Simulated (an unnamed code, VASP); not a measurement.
# CdTe in VASP and in the unnamed code

```
CELL_PARAMETERS angstrom
-0.02580 3.25415 3.25415
3.25415 -0.02580 3.25415
3.25415 3.25415 -0.02580
ATOMIC_POSITIONS crystal
Cd 0.99918 0.99918 0.99918
Te 0.25082 0.25082 0.25082
```

Change from the starting cell: shear_111 strain -1.2%.

Alike in both runs: task single point; functional HSE06; k mesh 4 × 4 × 4; no spin polarisation.

|  | VASP | unnamed code |
| --- | --- | --- |
| version | VASP 6.6.1 | unnamed code |
| potentials or method | VASP PAW PBE potentials, release 64 (Cd, Te) | plane waves, PAW |
| plane-wave cutoff (eV) | 520 | 420 |
| occupations | gaussian, width 0.01 eV | fixed |
| valence electrons in the cell | 18 | 36 |

VASP gave:

| Property | Result |
| --- | --- |
| gap on the k mesh at the Fermi level (eV) | 1.44 |
| pressure (GPa) | 0.7 |
| largest component of the traceless stress (GPa) | 0.16 |

Problem. Estimate the unnamed code's values.

Solution. gap on the k mesh at the Fermi level (eV): 1.53; pressure (GPa): 0.7; largest component of the traceless stress (GPa): 0.16.

The two sets of potentials don't hold the same shells in valence. The unnamed code warned: «stress_exchange_threshold_loose».

Caveats: the PAW data sets were made with another functional, which shifts forces and pressure a little (VASP); spin-orbit coupling is left out, which moves the levels of the heavy elements.
